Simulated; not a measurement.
# 72-atom supercell of rutile MgF2, part 3 of 3

PAW. The steps go on from the part before.

## (4) r²SCAN single point

File in.yaml:

```yaml
crystal:
  lattice:
    - [9.277031, 0.000000, 0.000000]
    - [0.000000, 9.277031, 0.000000]
    - [0.000000, 0.000000, 9.187052]
  atoms:
    - { symbol: Mg, position: [0.000000, 0.000000, 0.000000] }
    - { symbol: Mg, position: [0.000000, 0.000000, 0.333333] }
    - { symbol: Mg, position: [0.000000, 0.000000, 0.666667] }
    - { symbol: Mg, position: [0.000000, 0.500000, 0.000000] }
    - { symbol: Mg, position: [0.000000, 0.500000, 0.333333] }
    - { symbol: Mg, position: [0.000000, 0.500000, 0.666667] }
    - { symbol: Mg, position: [0.500000, 0.000000, 0.000000] }
    - { symbol: Mg, position: [0.500000, 0.000000, 0.333333] }
    - { symbol: Mg, position: [0.500000, 0.000000, 0.666667] }
    - { symbol: Mg, position: [0.500000, 0.500000, 0.000000] }
    - { symbol: Mg, position: [0.500000, 0.500000, 0.333333] }
    - { symbol: Mg, position: [0.500000, 0.500000, 0.666667] }
    - { symbol: Mg, position: [0.250000, 0.250000, 0.166667] }
    - { symbol: Mg, position: [0.250000, 0.250000, 0.500000] }
    - { symbol: Mg, position: [0.250000, 0.250000, 0.833333] }
    - { symbol: Mg, position: [0.250000, 0.750000, 0.166667] }
    - { symbol: Mg, position: [0.250000, 0.750000, 0.500000] }
    - { symbol: Mg, position: [0.250000, 0.750000, 0.833333] }
    - { symbol: Mg, position: [0.750000, 0.250000, 0.166667] }
    - { symbol: Mg, position: [0.750000, 0.250000, 0.500000] }
    - { symbol: Mg, position: [0.750000, 0.250000, 0.833333] }
    - { symbol: Mg, position: [0.750000, 0.750000, 0.166667] }
    - { symbol: Mg, position: [0.750000, 0.750000, 0.500000] }
    - { symbol: Mg, position: [0.750000, 0.750000, 0.833333] }
    - { symbol: F, position: [0.151690, 0.151690, 0.000000] }
    - { symbol: F, position: [0.151690, 0.151690, 0.333333] }
    - { symbol: F, position: [0.151690, 0.151690, 0.666667] }
    - { symbol: F, position: [0.151690, 0.651690, 0.000000] }
    - { symbol: F, position: [0.151690, 0.651690, 0.333333] }
    - { symbol: F, position: [0.151690, 0.651690, 0.666667] }
    - { symbol: F, position: [0.651690, 0.151690, 0.000000] }
    - { symbol: F, position: [0.651690, 0.151690, 0.333333] }
    - { symbol: F, position: [0.651690, 0.151690, 0.666667] }
    - { symbol: F, position: [0.651690, 0.651690, 0.000000] }
    - { symbol: F, position: [0.651690, 0.651690, 0.333333] }
    - { symbol: F, position: [0.651690, 0.651690, 0.666667] }
    - { symbol: F, position: [0.348310, 0.348310, 0.000000] }
    - { symbol: F, position: [0.348310, 0.348310, 0.333333] }
    - { symbol: F, position: [0.348310, 0.348310, 0.666667] }
    - { symbol: F, position: [0.348310, 0.848310, 0.000000] }
    - { symbol: F, position: [0.348310, 0.848310, 0.333333] }
    - { symbol: F, position: [0.348310, 0.848310, 0.666667] }
    - { symbol: F, position: [0.848310, 0.348310, 0.000000] }
    - { symbol: F, position: [0.848310, 0.348310, 0.333333] }
    - { symbol: F, position: [0.848310, 0.348310, 0.666667] }
    - { symbol: F, position: [0.848310, 0.848310, 0.000000] }
    - { symbol: F, position: [0.848310, 0.848310, 0.333333] }
    - { symbol: F, position: [0.848310, 0.848310, 0.666667] }
    - { symbol: F, position: [0.098310, 0.401690, 0.166667] }
    - { symbol: F, position: [0.098310, 0.401690, 0.500000] }
    - { symbol: F, position: [0.098310, 0.401690, 0.833333] }
    - { symbol: F, position: [0.098310, 0.901690, 0.166667] }
    - { symbol: F, position: [0.098310, 0.901690, 0.500000] }
    - { symbol: F, position: [0.098310, 0.901690, 0.833333] }
    - { symbol: F, position: [0.598310, 0.401690, 0.166667] }
    - { symbol: F, position: [0.598310, 0.401690, 0.500000] }
    - { symbol: F, position: [0.598310, 0.401690, 0.833333] }
    - { symbol: F, position: [0.598310, 0.901690, 0.166667] }
    - { symbol: F, position: [0.598310, 0.901690, 0.500000] }
    - { symbol: F, position: [0.598310, 0.901690, 0.833333] }
    - { symbol: F, position: [0.401690, 0.098310, 0.166667] }
    - { symbol: F, position: [0.401690, 0.098310, 0.500000] }
    - { symbol: F, position: [0.401690, 0.098310, 0.833333] }
    - { symbol: F, position: [0.401690, 0.598310, 0.166667] }
    - { symbol: F, position: [0.401690, 0.598310, 0.500000] }
    - { symbol: F, position: [0.401690, 0.598310, 0.833333] }
    - { symbol: F, position: [0.901690, 0.098310, 0.166667] }
    - { symbol: F, position: [0.901690, 0.098310, 0.500000] }
    - { symbol: F, position: [0.901690, 0.098310, 0.833333] }
    - { symbol: F, position: [0.901690, 0.598310, 0.166667] }
    - { symbol: F, position: [0.901690, 0.598310, 0.500000] }
    - { symbol: F, position: [0.901690, 0.598310, 0.833333] }
kpoints:
  mp_grid: { grid: [1, 1, 1] }
hamiltonian:
  xc: r2scan
scf:
  occupations: { method: fermi_dirac, width: 0.01 }
output:
  forces: true
  eigenvalues: true
  populations: true
  eigenstates: { kpoints: [[0, 0, 0]], e_range: [-6.0, 6.0], localisation: true }
```

Log:

```text
Pseudopotentials: kind: paw
Functional definition: r2SCAN
  parameter k0 = 0.174
  parameter k1 = 0.065
  parameter a1 = 4.9479
  exchange = r2scan_x(k0 = k0, k1 = k1, a1 = a1)
  correlation = r2scan_c
Crystal: 72 atoms, lattice volume = 790.668 Å³
Basis set: ecut = 500 eV, 20037 PW (Γ), exchange–correlation on 288×288×288 points (64 copies of the dense FFT grid, shifted against one another)
Bands: 360, of which v1, the nominal top of the filled ones, is band 288 counted from 1 (287 counted from 0)
Symmetry: 192 space group operations
Space group: P42/mnm (ITA 136), of the structure as read, at distance tolerance 9.2e-5 Å
k-points: 1
Non-local potential: Mg, projectors of the file, l = 0: 3, l = 1: 2, l = 2: 1
Non-local potential: F, projectors of the file, l = 0: 2, l = 1: 2, l = 2: 1
PAW form: soft (Blöchl's): semilocal exchange-correlation on the pseudo side does not see the compensation charge
PAW frozen core: Mg, regenerated for the run's functional (the file was generated under x = pbe(κ = 0.804, μ = 0.2195149727645171), c = pbe(β = 0.06672455060314922))
PAW frozen core: F, regenerated for the run's functional (the file was generated under x = pbe(κ = 0.804, μ = 0.2195149727645171), c = pbe(β = 0.06672455060314922))
PAW one-centre angular grid: Mg, 302 points (default); XC on 224 Gauss nodes
PAW one-centre angular grid: F, 302 points (default); XC on 160 Gauss nodes
Initial density: superposition of atomic densities (neutral atoms: chi_scale 0, normalization atom), corrected by the library's trained network
Initial wavefunctions: pseudopotential atomic-orbital guess
Functional: x = r2scan, c = r2scan; τ floored in thin density (d = 2e-4 eV/Å³)
SCF iter   1: F=—  HF=-85237.365310 eV  |F-HF|=—  |Δ(HF+E_count)|=         —  Δρ=8.95e-3  dr2=4.11e-1  dr2_τ=1.70e0  ethr=1.77e-3  ⟨swp⟩=6.0  Hψ=1536  notcnv=0  defer=16
preconditioner: auto → Resta (q_TF=auto, 2.588 Å⁻¹)  ε∞=2.5  [insulator: Δε(μ)=8.144 eV  Ē_g=21.209 eV  σ=0.010 eV  W_gap=1.00  n_scr=250 (ndim 8)  ℏωp=25.9 eV  f_vac=0.094  D(μ)=0.00/eV (n_scr^D=0)  ε∞_Penn≈2.5]
SCF iter   2: F=—  HF=-85238.830772 eV  |F-HF|=—  |Δ(HF+E_count)|=    1.47e0  Δρ=4.08e-3  dr2=5.39e-2  dr2_τ=1.04e-2  ethr=7.14e-5  ⟨swp⟩=3.0  Hψ=692  notcnv=0  defer=65
SCF iter   3: F=—  HF=-85238.835594 eV  |F-HF|=—  |Δ(HF+E_count)|=   4.82e-3  Δρ=1.21e-3  dr2=7.59e-3  dr2_τ=9.22e-4  ethr=9.36e-6  ⟨swp⟩=3.0  Hψ=486  notcnv=0  defer=65
SCF iter   4: F=—  HF=-85238.836174 eV  |F-HF|=—  |Δ(HF+E_count)|=   5.80e-4  Δρ=3.27e-4  dr2=3.04e-4  dr2_τ=6.36e-5  ethr=1.32e-6  ⟨swp⟩=2.0  Hψ=446  notcnv=0  defer=65
SCF iter   5: F=—  HF=-85238.832700 eV  |F-HF|=—  |Δ(HF+E_count)|=   3.47e-3  Δρ=5.39e-5  dr2=1.05e-5  dr2_τ=4.02e-6  ethr=5.27e-8  ⟨swp⟩=2.0  Hψ=480  notcnv=0  defer=65
SCF iter   6: F=—  HF=-85238.836476 eV  |F-HF|=—  |Δ(HF+E_count)|=   3.78e-3  Δρ=6.63e-6  dr2=1.03e-7  dr2_τ=5.78e-8  ethr=1.82e-9  ⟨swp⟩=2.0  Hψ=559  notcnv=0  defer=65
SCF iter   7: F=-85238.836477 eV  HF=-85238.836477 eV  |F-HF|=6.69e-9  |Δ(HF+E_count)|=   2.36e-7  Δρ=1.03e-6  dr2=5.29e-9  dr2_τ=8.60e-10  ethr=1.74e-11  ⟨swp⟩=19.0  Hψ=2535  notcnv=0
SCF 1 converged in 7 iterations: F = -85238.836477 eV  dr2 = 5.29e-9
NSCF: frozen V_eff on 1 k-points
SCF converged after 7 iterations
Free energy (F): -85238.836477 eV
Harris-Foulkes:  -85238.836477 eV  (|F-HF|=6.69e-9)
Internal energy: -85238.836477 eV  (E = F + TS)
E sigma→0 (E₀):  -85238.836477 eV
Fermi energy:    5.679745 eV
--- Per-component energies (eV) ---
  E_band       = -10579.022479
  E_kinetic    = 11905.217577
  E_local      = -64011.918006  (includes V_loc(G=0)·N_el)
  E_nonlocal   = 5783.351068
  E_hartree    = 23121.872958
  E_xc         = -4501.557462
  E_vxc        = -6595.493236  (∫ρ·V_xc dr)
  E_paw        = -16868.803204  (= ΣΔE_a)
  E_vpaw       = -4384.913342  (= ΣTr[D̂ρ^β])
  E_aug_tail   = 0.052182  (compensation charges beyond the density's cutoff)
  E_vtau       = 480.930807  (kinetic-family band-sum trace: ∫τ·v_τ [+ j·A + Jᵃ·Aᵃ] dr)
  E_ewald      = -40664.915800
  E_core_change = -2.135789  (= ΣΔE_core)
  E_smearing   = -0.000000  (= −TS)
  E_closure    = -0.000000  (closes the sum)
  Σ components = -85238.836477   (vs F -85238.836477, Δ=0.00e0)
--- Forces (eV/Å), atoms counted from 1 ---
  atom   1  Mg    -0.00000000     0.00000000    -0.00000000
  atom   2  Mg    -0.00000000     0.00000000     0.00000000
  atom   3  Mg    -0.00000000    -0.00000000     0.00000000
  atom   4  Mg    -0.00000000    -0.00000000    -0.00000000
  atom   5  Mg    -0.00000000    -0.00000000     0.00000000
  atom   6  Mg    -0.00000000     0.00000000    -0.00000000
  atom   7  Mg     0.00000000    -0.00000000    -0.00000000
  atom   8  Mg     0.00000000    -0.00000000    -0.00000000
  atom   9  Mg     0.00000000    -0.00000000     0.00000000
  atom  10  Mg    -0.00000000    -0.00000000    -0.00000000
  atom  11  Mg    -0.00000000    -0.00000000    -0.00000000
  atom  12  Mg    -0.00000000    -0.00000000    -0.00000000
  atom  13  Mg     0.00000000     0.00000000    -0.00000000
  atom  14  Mg     0.00000000    -0.00000000     0.00000000
  atom  15  Mg     0.00000000     0.00000000     0.00000000
  atom  16  Mg     0.00000000    -0.00000000     0.00000000
  atom  17  Mg     0.00000000     0.00000000     0.00000000
  atom  18  Mg     0.00000000     0.00000000     0.00000000
  atom  19  Mg    -0.00000000    -0.00000000    -0.00000000
  atom  20  Mg    -0.00000000    -0.00000000    -0.00000000
  atom  21  Mg    -0.00000000     0.00000000    -0.00000000
  atom  22  Mg     0.00000000    -0.00000000    -0.00000000
  atom  23  Mg    -0.00000000     0.00000000    -0.00000000
  atom  24  Mg    -0.00000000    -0.00000000    -0.00000000
  atom  25  F     -0.00581955    -0.00581955    -0.00000000
  atom  26  F     -0.00581955    -0.00581955    -0.00000000
  atom  27  F     -0.00581955    -0.00581955    -0.00000000
  atom  28  F     -0.00581955    -0.00581955    -0.00000000
  atom  29  F     -0.00581955    -0.00581955    -0.00000000
  atom  30  F     -0.00581955    -0.00581955     0.00000000
  atom  31  F     -0.00581955    -0.00581955     0.00000000
  atom  32  F     -0.00581955    -0.00581955     0.00000000
  atom  33  F     -0.00581955    -0.00581955     0.00000000
  atom  34  F     -0.00581955    -0.00581955     0.00000000
  atom  35  F     -0.00581955    -0.00581955     0.00000000
  atom  36  F     -0.00581955    -0.00581955     0.00000000
  atom  37  F      0.00581955     0.00581955    -0.00000000
  atom  38  F      0.00581955     0.00581955    -0.00000000
  atom  39  F      0.00581955     0.00581955    -0.00000000
  atom  40  F      0.00581955     0.00581955     0.00000000
  atom  41  F      0.00581955     0.00581955    -0.00000000
  atom  42  F      0.00581955     0.00581955     0.00000000
  atom  43  F      0.00581955     0.00581955     0.00000000
  atom  44  F      0.00581955     0.00581955     0.00000000
  atom  45  F      0.00581955     0.00581955     0.00000000
  atom  46  F      0.00581955     0.00581955     0.00000000
  atom  47  F      0.00581955     0.00581955     0.00000000
  atom  48  F      0.00581955     0.00581955     0.00000000
  atom  49  F      0.00581955    -0.00581955    -0.00000000
  atom  50  F      0.00581955    -0.00581955     0.00000000
  atom  51  F      0.00581955    -0.00581955    -0.00000000
  atom  52  F      0.00581955    -0.00581955    -0.00000000
  atom  53  F      0.00581955    -0.00581955     0.00000000
  atom  54  F      0.00581955    -0.00581955    -0.00000000
  atom  55  F      0.00581955    -0.00581955     0.00000000
  atom  56  F      0.00581955    -0.00581955     0.00000000
  atom  57  F      0.00581955    -0.00581955     0.00000000
  atom  58  F      0.00581955    -0.00581955    -0.00000000
  atom  59  F      0.00581955    -0.00581955     0.00000000
  atom  60  F      0.00581955    -0.00581955     0.00000000
  atom  61  F     -0.00581955     0.00581955    -0.00000000
  atom  62  F     -0.00581955     0.00581955     0.00000000
  atom  63  F     -0.00581955     0.00581955     0.00000000
  atom  64  F     -0.00581955     0.00581955     0.00000000
  atom  65  F     -0.00581955     0.00581955     0.00000000
  atom  66  F     -0.00581955     0.00581955     0.00000000
  atom  67  F     -0.00581955     0.00581955     0.00000000
  atom  68  F     -0.00581955     0.00581955     0.00000000
  atom  69  F     -0.00581955     0.00581955    -0.00000000
  atom  70  F     -0.00581955     0.00581955    -0.00000000
  atom  71  F     -0.00581955     0.00581955     0.00000000
  atom  72  F     -0.00581955     0.00581955    -0.00000000
  max |Σ_I F_I| component: 3.21e-17 eV/Å
--- Band table (eV) ---
  k-point 0: bands = ["-71.5722", "-71.5718", "-71.5718", "-71.5718", "-71.5718", "-71.5718", "-71.5718", "-71.5714", "-71.5705", "-71.5705", "-71.5703", "-71.5703", "-71.5703", "-71.5703", "-71.5703", "-71.5703", "-71.5703", "-71.5703", "-71.5703", "-71.5703", "-71.5703", "-71.5703", "-71.5701", "-71.5701", "-36.7083", "-36.7083", "-36.7076", "-36.7076", "-36.7067", "-36.7067", "-36.7067", "-36.7067", "-36.7067", "-36.7067", "-36.7067", "-36.7067", "-36.7054", "-36.7054", "-36.7046", "-36.7046", "-36.7046", "-36.7046", "-36.7045", "-36.7045", "-36.7045", "-36.7045", "-36.7038", "-36.7038", "-36.6979", "-36.6979", "-36.6979", "-36.6979", "-36.6976", "-36.6976", "-36.6976", "-36.6976", "-36.6962", "-36.6962", "-36.6962", "-36.6962", "-36.6962", "-36.6962", "-36.6962", "-36.6962", "-36.6818", "-36.6818", "-36.6818", "-36.6818", "-36.6786", "-36.6786", "-36.6785", "-36.6785", "-36.6785", "-36.6785", "-36.6785", "-36.6785", "-36.6785", "-36.6785", "-36.6782", "-36.6782", "-36.6778", "-36.6778", "-36.6778", "-36.6778", "-36.6778", "-36.6778", "-36.6778", "-36.6778", "-36.6737", "-36.6719", "-36.6719", "-36.6719", "-36.6719", "-36.6719", "-36.6719", "-36.6702", "-20.1272", "-19.7927", "-19.7927", "-19.7824", "-19.7824", "-19.7824", "-19.7824", "-19.6750", "-19.6750", "-19.5775", "-19.5775", "-19.5775", "-19.5775", "-19.5775", "-19.5775", "-19.5775", "-19.5775", "-19.5351", "-19.5351", "-19.5351", "-19.5351", "-19.3834", "-19.3834", "-19.3615", "-19.3615", "-19.3374", "-19.3374", "-19.3374", "-19.3374", "-19.3353", "-19.3353", "-19.2967", "-19.2967", "-19.2967", "-19.2967", "-19.2967", "-19.2967", "-19.2967", "-19.2967", "-19.2954", "-19.2954", "-19.2954", "-19.2954", "-19.2827", "-19.2685", "-19.2685", "-19.2685", "-19.2685", "-2.2859", "-1.7974", "-1.7974", "-1.7974", "-1.7974", "-1.6955", "-1.6955", "-1.5576", "-1.5576", "-1.5576", "-1.5576", "-1.3420", "-1.3420", "-1.2419", "-1.2419", "-1.2419", "-1.2419", "-1.2419", "-1.2419", "-1.2419", "-1.2419", "-1.1208", "-1.1208", "-1.1208", "-1.1208", "-1.1208", "-1.1208", "-1.1208", "-1.1208", "-1.0662", "-1.0662", "-1.0662", "-1.0662", "-0.7850", "-0.7850", "-0.7675", "-0.6425", "-0.6425", "-0.3717", "-0.3717", "-0.3516", "-0.3516", "-0.3209", "-0.3209", "-0.3209", "-0.3209", "-0.3090", "-0.3090", "-0.3090", "-0.3090", "-0.3090", "-0.3090", "-0.3090", "-0.3090", "-0.2567", "-0.2567", "-0.1845", "-0.1549", "-0.0928", "-0.0928", "-0.0366", "-0.0366", "-0.0366", "-0.0366", "0.1346", "0.1346", "0.1346", "0.1346", "0.1350", "0.1350", "0.1350", "0.1350", "0.2474", "0.2474", "0.2474", "0.2474", "0.3181", "0.3181", "0.3181", "0.3181", "0.3492", "0.3492", "0.3492", "0.3492", "0.4128", "0.4128", "0.4319", "0.4319", "0.4494", "0.4494", "0.4494", "0.4494", "0.4494", "0.4494", "0.4494", "0.4494", "0.4816", "0.4816", "0.7271", "0.7271", "0.7271", "0.7271", "0.7750", "0.7750", "0.8502", "0.8502", "0.8502", "0.8502", "0.8502", "0.8502", "0.8502", "0.8502", "0.9236", "0.9236", "0.9767", "1.0419", "1.0419", "1.0419", "1.0419", "1.0451", "1.0451", "1.0451", "1.0451", "1.1512", "1.1512", "1.1512", "1.1512", "1.1512", "1.1512", "1.1512", "1.1512", "1.1539", "1.1539", "1.1539", "1.1539", "1.1596", "1.1596", "1.3169", "1.3169", "1.3169", "1.3169", "1.3795", "1.3795", "1.6899", "9.6696", "12.0939", "12.0939", "12.0939", "12.0939", "12.3131", "12.3131", "13.8427", "13.8427", "13.9371", "13.9371", "14.0319", "14.0319", "14.0319", "14.0319", "14.0319", "14.0319", "14.0319", "14.0319", "14.9171", "14.9171", "15.1678", "15.1678", "15.1678", "15.1678", "15.5093", "15.5093", "15.5093", "15.5093", "16.1892", "16.1892", "16.1892", "16.1892", "16.3069", "16.3069", "16.4544", "16.8754", "16.8754", "16.8754", "16.8754", "17.0300", "17.3570", "17.3570", "17.4411", "17.4411", "17.4411", "17.4411", "17.4411", "17.4411", "17.4411", "17.4411", "18.2891", "18.2891", "18.2891", "18.2891", "18.3051", "18.3051", "18.3051", "18.3051", "18.3592", "18.3592", "18.3592", "18.3592", "18.3592", "18.3592", "18.3592", "18.3592", "18.5837", "18.5837", "18.5837", "18.5837", "18.6895"]
--- Löwdin populations: 72 sites ---
  site symbol       q [e]
     0     Mg      8.3234
     1     Mg      8.3234
     2     Mg      8.3234
     3     Mg      8.3234
     4     Mg      8.3234
     5     Mg      8.3234
     6     Mg      8.3234
     7     Mg      8.3234
     8     Mg      8.3234
     9     Mg      8.3234
    10     Mg      8.3234
    11     Mg      8.3234
    12     Mg      8.3234
    13     Mg      8.3234
    14     Mg      8.3234
    15     Mg      8.3234
    16     Mg      8.3234
    17     Mg      8.3234
    18     Mg      8.3234
    19     Mg      8.3234
    20     Mg      8.3234
    21     Mg      8.3234
    22     Mg      8.3234
    23     Mg      8.3234
    24      F      7.7919
    25      F      7.7919
    26      F      7.7919
    27      F      7.7919
    28      F      7.7919
    29      F      7.7919
    30      F      7.7919
    31      F      7.7919
    32      F      7.7919
    33      F      7.7919
    34      F      7.7919
    35      F      7.7919
    36      F      7.7919
    37      F      7.7919
    38      F      7.7919
    39      F      7.7919
    40      F      7.7919
    41      F      7.7919
    42      F      7.7919
    43      F      7.7919
    44      F      7.7919
    45      F      7.7919
    46      F      7.7919
    47      F      7.7919
    48      F      7.7919
    49      F      7.7919
    50      F      7.7919
    51      F      7.7919
    52      F      7.7919
    53      F      7.7919
    54      F      7.7919
    55      F      7.7919
    56      F      7.7919
    57      F      7.7919
    58      F      7.7919
    59      F      7.7919
    60      F      7.7919
    61      F      7.7919
    62      F      7.7919
    63      F      7.7919
    64      F      7.7919
    65      F      7.7919
    66      F      7.7919
    67      F      7.7919
    68      F      7.7919
    69      F      7.7919
    70      F      7.7919
    71      F      7.7919
  spilling = 0.003863 (of n_electrons = 576.000000)
```

Wall time 4.2 s (1 × data-centre GPU with 8 threads, shared host); peak host memory 2.9 GiB.

Spacing of the frontier levels at the Γ point alone: 7.98 eV (1.690 to 9.670 eV).

Frontier states and how far they spread:

```csv
level (eV),spin,filling,atoms sharing it,main element,its share,largest atom
-0.37,both,2.00,30.5,F,0.99,–
-0.37,both,2.00,33.2,F,0.99,–
-0.37,both,2.00,35.1,F,0.99,–
-0.37,both,2.00,38.8,F,0.99,–
-0.31,both,2.00,49.4,F,0.98,–
-0.31,both,2.00,49.4,F,0.98,–
0.00,both,2.00,48.5,F,1.00,–
7.98,both,0.00,71.1,F,0.72,–
```

## (5) Summary of results

This closing draws on all 3 parts.

```
 level         time  top filled to lowest empty (eV)  energy (eV/atom)  pressure (GPa)
PBEsol    3 s (GPU)                             6.89        -1172.6473            0.04
 HSE06   18 s (GPU)                             9.38        -1181.8819               -
r²SCAN  4.2 s (GPU)                             7.98        -1183.8727               -
```

**What this shows.** At the same k points, PBEsol gives a spacing 2.49 eV smaller and r²SCAN gives a spacing 1.40 eV smaller than the 9.38 eV of HSE06. The HSE06 single point took about 5.9 times as long as the PBEsol one on the same kind of device. With one k point the spacing samples only the states that fold onto it, so it can exceed the gap over the zone.
